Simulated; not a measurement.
Level of theory: DFT PBE, scalar-relativistic, plane waves, PAW. Cutoff 420 eV, Γ-centred meshes of about 0.25 Å⁻¹ or finer for metals and 0.3 Å⁻¹ for insulators (2π included), Gaussian smearing. No spin polarisation.

Temperature and zero-point effects are left out.

Two forms of BeTeS4 were relaxed alike.

A.

```yaml
crystal:
  lattice:
    - [-2.92250, 3.50376, 4.82804]
    - [2.92250, -3.50376, 4.82804]
    - [2.92250, 3.50376, -4.82804]
  atoms:
    - { symbol: Be, position: [0.00000, 0.50000, 0.50000] }
    - { symbol: Te, position: [0.00000, 0.00000, 0.00000] }
    - { symbol: S, position: [0.95051, 0.39618, 0.10116] }
    - { symbol: S, position: [0.29502, 0.84935, 0.89884] }
    - { symbol: S, position: [0.70498, 0.60382, 0.55433] }
    - { symbol: S, position: [0.04949, 0.15065, 0.44567] }
```

B.

```yaml
crystal:
  lattice:
    - [-2.93182, 2.93182, 4.46920]
    - [2.93182, -2.93182, 4.46920]
    - [2.93182, 2.93182, -4.46920]
  atoms:
    - { symbol: Be, position: [0.25000, 0.75000, 0.50000] }
    - { symbol: Te, position: [0.00000, 0.00000, 0.00000] }
    - { symbol: S, position: [0.35370, 0.87375, 0.94610] }
    - { symbol: S, position: [0.92764, 0.40760, 0.05390] }
    - { symbol: S, position: [0.59240, 0.64630, 0.52005] }
    - { symbol: S, position: [0.12625, 0.07236, 0.47995] }
```

Question: Which form is favoured at zero pressure, and by what margin per atom?

Answer: B is lower, by 29 meV/atom. A has space group I222 (No. 23), 33.0 Å³/atom and a gap of 1.34 eV on its mesh; B has space group I-4 (No. 82), 25.6 Å³/atom and a gap of 1.14 eV. Counting S atoms around Be and Te (those within 1.25 times the shortest such distance or 1.15 times the sum of covalent radii, 1.27 where that leaves under three), A and B both have Be 4, Te 4. Both come from trial cells of a structure search, whose lowest cell (P2/c, 29.7 Å³/atom) lies 129 meV/atom below the lower of the two.

No dispersion correction is applied, so the spacing and binding between layers, chains or molecules are poorly described (I222), and this can change margins and order among such cells. Spin–orbit coupling, which can matter for Te, is left out. Kohn–Sham gaps at this level usually fall short of measured ones. The missing spin–orbit coupling can work the other way here. Cells relaxed within their symmetry can be saddle points. Some types were kept out of the candidates beforehand, so the set may lack a known form.

Cost: 3 of the runs behind this (PBE cell relaxation; inputs of 6 to 12 atoms) needed 55 s to 3.6 min of wall time each, on 1 to 4 threads of AMD EPYC 7R43 (Zen 3). Launch command of the longest: `dft run input.yaml --threads 1 --pin off --max-ram 2560MiB --backend cpu --events-out ev --progress --plain --runs-dir out`. The hosts were shared, so the times are rough. The program was a development build.
